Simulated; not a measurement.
## Relaxing vanadium (fcc)

Level of theory: DFT, BLYP, plane waves (420 eV) with PAW, scalar-relativistic. (PAW data from PBE, frozen cores regenerated.)

k-point mesh 14×14×14, Fermi-Dirac smearing 0.1 eV, no spin polarisation. Cell and atoms relax.

Starting structure:

```yaml
crystal:
  lattice:
    - [0.0, 1.9050006274, 1.9050006274]
    - [1.9050006274, 0.0, 1.9050006274]
    - [1.9050006274, 1.9050006274, 0.0]
  atoms:
    - { symbol: V, position: [0.0, 0.0, 0.0] }
hamiltonian:
  xc: blyp
  pseudopotentials:
    kind: paw
    paw:
      V: "pseudopotentials/V.paw"
basis:
  ecutwfc: 420
  fft_grid_basis: typed
kpoints:
  mp_grid: { grid: [14, 14, 14], shift: [0, 0, 0] }
magnetization:
  spin_polarized: false
scf:
  occupations: { method: fermi_dirac, width: 0.1 }
relax:
  max_steps: 60
  f_tol: 0.01
  cell: {}
output:
  write_density: true
  write_potential: true
  elf: true
  volumetric_format: npy
```

Problem. The pressure at the start is 6.2 GPa. By how much does the volume change?

Solution. From 13.83 to 14.32 Å³ per atom, 3.6 %. The final cell has a = 3.855 Å.

Problem. How much energy does the relaxation gain?

Solution. 9.3 meV per atom.

Timing: the BLYP relaxation behind this took 3.2 s of wall time on 2 threads (processor not recorded). The program was a development build.
